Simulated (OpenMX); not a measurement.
# AgAu (Fm-3m) in OpenMX: notebook, part 2 of 3

OpenMX 3.8.5.

## Step 3: Single point, PBE

This run uses another cell than the first one, of 15.87 Å³/atom, 1.045 times its volume.

Contents of AgAu.dat:

```
System.CurrrentDirectory             ./
System.Name                          AgAu
DATA.PATH                            ./DFT_DATA13
level.of.stdout                      1
level.of.fileout                     0
Species.Number                       2
<Definition.of.Atomic.Species
  Ag  Ag7.0-s3p2d2           Ag_PBE13
  Au  Au7.0-s3p2d2f1         Au_PBE13
Definition.of.Atomic.Species>

Atoms.Number                         2
Atoms.SpeciesAndCoordinates.Unit     FRAC
<Atoms.SpeciesAndCoordinates
    1  Ag    0.5000000000    0.5000000000    0.5000000000   8.500  8.500
    2  Au    0.0000000000    0.0000000000    0.0000000000   8.500  8.500
Atoms.SpeciesAndCoordinates>

Atoms.UnitVectors.Unit               Ang
<Atoms.UnitVectors
     0.0000000000    2.5129527661    2.5129527661
     2.5129527661    0.0000000000    2.5129527661
     2.5129527661    2.5129527661    0.0000000000
Atoms.UnitVectors>

scf.XcType                           GGA-PBE
scf.SpinPolarization                 off
scf.ElectronicTemperature            580.226
scf.energycutoff                     400.0
scf.maxIter                          100
scf.EigenvalueSolver                 band
scf.Kgrid                            7 7 7
scf.Mixing.Type                      rmm-diisk
scf.Init.Mixing.Weight               0.05
scf.Min.Mixing.Weight                0.001
scf.Max.Mixing.Weight                0.3
scf.Mixing.History                   25
scf.Mixing.StartPulay                8
scf.criterion                        1.0e-8
scf.stress.tensor                    on
MD.Type                              nomd
```

Potentials or basis: OpenMX 2013 PBE set, Ag7.0-s3p2d2, Au7.0-s3p2d2f1, grid cutoff 400 Ry.

Command:

```bash
$ openmx AgAu.dat -nt 1 > AgAu.std
```

AgAu.out:

```text
Required cutoff energy (Ryd) for 3D-grids = 400.0000
      Used cutoff energy (Ryd) for 3D-grids = 402.0969, 402.0969, 402.0969
  Num. of grids of a-, b-, and c-axes = 35, 35, 35

  Num.Grid1.    35
  Num.Grid2.    35
  Num.Grid3.    35

  Cell_Volume =    214.180278904487 (Bohr^3)
  GridVol     =      0.004995458400 (Bohr^3)
  Cell vectors (bohr) of the grid cell (gtv)
    gtv_a =  0.000000000000,  0.135679775719,  0.135679775719
    gtv_b =  0.135679775719,  0.000000000000,  0.135679775719
    gtv_c =  0.135679775719,  0.135679775719,  0.000000000000
    |gtv_a| =  0.191880178962
    |gtv_b| =  0.191880178962
    |gtv_c| =  0.191880178962

***********************************************************

***********************************************************
                  SCF history at MD= 1
***********************************************************

   SCF=   1  NormRD=  1.000000000000  Uele= -32.503709047955
   SCF=   2  NormRD=  0.903065430598  Uele= -32.620601212786
   SCF=   3  NormRD=  0.460401796137  Uele= -33.145852597786
   SCF=   4  NormRD=  0.274995429618  Uele= -33.384114762927
   SCF=   5  NormRD=  0.186740517063  Uele= -33.475665372711
   SCF=   6  NormRD=  0.130157167147  Uele= -33.516666421901
   SCF=   7  NormRD=  0.091056336406  Uele= -33.536975969487
   SCF=   8  NormRD=  0.063657972267  Uele= -33.547966065395
   SCF=   9  NormRD=  0.001714711343  Uele= -33.564652780337
   SCF=  10  NormRD=  0.000204602844  Uele= -33.566520882938
   SCF=  11  NormRD=  0.000209972328  Uele= -33.566510434412
   SCF=  12  NormRD=  0.000006748412  Uele= -33.566469034566
   SCF=  13  NormRD=  0.000000561594  Uele= -33.566471390561
   SCF=  14  NormRD=  0.000000048537  Uele= -33.566470779526
   SCF=  15  NormRD=  0.000000005008  Uele= -33.566470771119

***********************************************************
        Total energy (Hartree) at MD = 1
***********************************************************

  Uele.        -33.566470771119

  Ukin.         89.631927888079
  UH0.       -3039.803396284909
  UH1.           0.010278564391
  Una.         -66.944510101179
  Unl.         -23.611958723644
  Uxc0.        -15.887662079919
  Uxc1.        -15.887662079919
  Ucore.      2852.870058475312
  Uhub.          0.000000000000
  Ucs.           0.000000000000
  Uzs.           0.000000000000
  Uzo.           0.000000000000
  Uef.           0.000000000000
  UvdW           0.000000000000
  Utot.       -219.622924341787

  Note:
[... 19 lines left out ...]
  (see also PRB 72, 045121(2005) for the energy contributions)

  Chemical potential (Hartree)      -0.158479073966

***********************************************************
           Eigenvalues (Hartree) of SCF KS-eq.
***********************************************************

   Chemical Potential (Hatree) =  -0.15847907396568
   Number of States            =  33.99999999999995
   Eigenvalues
              Up-spin           Down-spin

   kloop=0
   k1=  -0.42857 k2=  -0.42857 k3=  -0.42857

    1   -2.23699336637143  -2.23699336637143
    2   -2.23672122026592  -2.23672122026592
    3   -2.23672115004108  -2.23672115004108
    4   -2.19778516732250  -2.19778516732250
    5   -2.19767264138774  -2.19767264138774
    6   -2.19767257513010  -2.19767257513010
[... 16 lines left out ...]
   23    0.38783110485925   0.38783110485925
   24    0.44033129990611   0.44033129990611
   [... 21 higher levels ...]

   kloop=1
   k1=  -0.42857 k2=  -0.42857 k3=  -0.28571

    1   -2.23753561499863  -2.23753561499863
    2   -2.23739804072206  -2.23739804072206
    3   -2.23726121009081  -2.23726121009081
    4   -2.19784704014965  -2.19784704014965
    5   -2.19728235264235  -2.19728235264235
    6   -2.19721735364879  -2.19721735364879
[... 16 lines left out ...]
   23    0.51392716321121   0.51392716321121
   24    0.52961275735014   0.52961275735014
   [... 21 higher levels ...]

   [... 169 further k-points ...]

   kloop=171
   k1=   0.00000 k2=  -0.00000 k3=   0.00000

    1   -2.23816018052851  -2.23816018052851
    2   -2.23811197658680  -2.23811197658680
    3   -2.23811190145511  -2.23811190145511
    4   -2.19698675078472  -2.19698675078472
    5   -2.19691763988852  -2.19691763988852
    6   -2.19691758240542  -2.19691758240542
[... 16 lines left out ...]
   23    0.49408054862776   0.49408054862776
   24    0.49409238627512   0.49409238627512
   [... 21 higher levels ...]

***********************************************************
                   Mulliken populations
***********************************************************

  Total spin moment (muB)   0.000000000

                    Up spin      Down spin     Sum           Diff
      1   Ag      8.284232991  8.284232991  16.568465983   0.000000000
      2   Au      8.715767009  8.715767009  17.431534017   0.000000000

 Sum of MulP: up   =    17.00000 down          =    17.00000
              total=    34.00000 ideal(neutral)=    34.00000

  Decomposed Mulliken populations

    1   Ag          Up spin      Down spin     Sum           Diff
            multiple
  s           0    0.210830830  0.210830830   0.421661660   0.000000000
   sum over m      0.210830830  0.210830830   0.421661660   0.000000000
  s           1    0.011257476  0.011257476   0.022514952   0.000000000
   sum over m      0.011257476  0.011257476   0.022514952   0.000000000
  s           2    0.002091044  0.002091044   0.004182089   0.000000000
   sum over m      0.002091044  0.002091044   0.004182089   0.000000000
   sum over m+mul  0.224179350  0.224179350   0.448358701   0.000000000
  px          0    0.998153614  0.998153614   1.996307227   0.000000000
  py          0    0.998153614  0.998153614   1.996307227   0.000000000
  pz          0    0.998153615  0.998153615   1.996307230   0.000000000
   sum over m      2.994460842  2.994460842   5.988921685   0.000000000
  px          1    0.082409248  0.082409248   0.164818496   0.000000000
  py          1    0.082408836  0.082408836   0.164817672   0.000000000
  pz          1    0.082408810  0.082408810   0.164817621   0.000000000
   sum over m      0.247226894  0.247226894   0.494453789   0.000000000
   sum over m+mul  3.241687737  3.241687737   6.483375474   0.000000000
  d3z^2-r^2   0    0.933859276  0.933859276   1.867718551   0.000000000
  dx^2-y^2    0    0.933859068  0.933859068   1.867718135   0.000000000
  dxy         0    0.977557950  0.977557950   1.955115901   0.000000000
  dxz         0    0.977557947  0.977557947   1.955115893   0.000000000
  dyz         0    0.977557954  0.977557954   1.955115908   0.000000000
   sum over m      4.800392194  4.800392194   9.600784389   0.000000000
  d3z^2-r^2   1   -0.004340488 -0.004340488  -0.008680975   0.000000000
  dx^2-y^2    1   -0.004340587 -0.004340587  -0.008681173   0.000000000
  dxy         1    0.008884928  0.008884928   0.017769857   0.000000000
  dxz         1    0.008884934  0.008884934   0.017769868   0.000000000
  dyz         1    0.008884922  0.008884922   0.017769844   0.000000000
   sum over m      0.017973710  0.017973710   0.035947420   0.000000000
   sum over m+mul  4.818365904  4.818365904   9.636731808   0.000000000

    2   Au          Up spin      Down spin     Sum           Diff
            multiple
  s           0    0.459315919  0.459315919   0.918631839   0.000000000
   sum over m      0.459315919  0.459315919   0.918631839   0.000000000
  s           1    0.012360888  0.012360888   0.024721776   0.000000000
   sum over m      0.012360888  0.012360888   0.024721776   0.000000000
  s           2   -0.000636616 -0.000636616  -0.001273232   0.000000000
   sum over m     -0.000636616 -0.000636616  -0.001273232   0.000000000
   sum over m+mul  0.471040192  0.471040192   0.942080383   0.000000000
  px          0    0.990296165  0.990296165   1.980592331   0.000000000
  py          0    0.990296176  0.990296176   1.980592351   0.000000000
  pz          0    0.990296173  0.990296173   1.980592347   0.000000000
   sum over m      2.970888514  2.970888514   5.941777029   0.000000000
  px          1    0.122853889  0.122853889   0.245707778   0.000000000
  py          1    0.122853163  0.122853163   0.245706326   0.000000000
  pz          1    0.122853158  0.122853158   0.245706316   0.000000000
   sum over m      0.368560210  0.368560210   0.737120419   0.000000000
   sum over m+mul  3.339448724  3.339448724   6.678897448   0.000000000
  d3z^2-r^2   0    0.936436628  0.936436628   1.872873256   0.000000000
  dx^2-y^2    0    0.936436554  0.936436554   1.872873108   0.000000000
  dxy         0    0.977844799  0.977844799   1.955689598   0.000000000
  dxz         0    0.977844800  0.977844800   1.955689599   0.000000000
  dyz         0    0.977844717  0.977844717   1.955689434   0.000000000
   sum over m      4.806407497  4.806407497   9.612814995   0.000000000
  d3z^2-r^2   1    0.004450519  0.004450519   0.008901037   0.000000000
  dx^2-y^2    1    0.004450569  0.004450569   0.008901138   0.000000000
  dxy         1    0.010487827  0.010487827   0.020975654   0.000000000
  dxz         1    0.010487817  0.010487817   0.020975634   0.000000000
  dyz         1    0.010487795  0.010487795   0.020975590   0.000000000
   sum over m      0.040364526  0.040364526   0.080729052   0.000000000
   sum over m+mul  4.846772024  4.846772024   9.693544047   0.000000000
  f5z^2-3r^2  0    0.007101314  0.007101314   0.014202627   0.000000000
  f5xz^2-xr^2 0    0.009975519  0.009975519   0.019951037   0.000000000
  f5yz^2-yr^2 0    0.009975520  0.009975520   0.019951041   0.000000000
  fzx^2-zy^2  0    0.011700039  0.011700039   0.023400079   0.000000000
  fxyz        0    0.002101976  0.002101976   0.004203952   0.000000000
  fx^3-3*xy^2 0    0.008825854  0.008825854   0.017651708   0.000000000
  f3yx^2-y^3  0    0.008825847  0.008825847   0.017651695   0.000000000
   sum over m      0.058506069  0.058506069   0.117012139   0.000000000
   sum over m+mul  0.058506069  0.058506069   0.117012139   0.000000000

***********************************************************
       xyz-coordinates (Ang) and forces (Hartree/Bohr)
***********************************************************

<coordinates.forces
  2
    1    Ag     2.51295   2.51295   2.51295  -0.000000000080  0.000000000000 -0.000000000000
    2    Au     0.00000   0.00000   0.00000   0.000000000080 -0.000000000000 -0.000000000000
coordinates.forces>

***********************************************************
       Fractional coordinates of the final structure
***********************************************************

     1     Ag     0.50000000000000   0.50000000000000   0.50000000000000
     2     Au     0.00000000000000   0.00000000000000   0.00000000000000
```

Hardware: 1 thread of Arm Neoverse V2, shared host.

What came out:

| Quantity | Value |
| --- | --- |
| Free energy | -5976.2496 eV |
| Pressure | 55.8 GPa |
| Band gap on the k mesh | none (metal or under the smearing width) |
| Mulliken charges | Ag +0.43; Au -0.43 e |

Caveat: Mulliken charges move with the basis; the basis of atomic orbitals isn't converged, which shifts pressures, moduli and gaps.

(Part 2 of 3 ends here.)
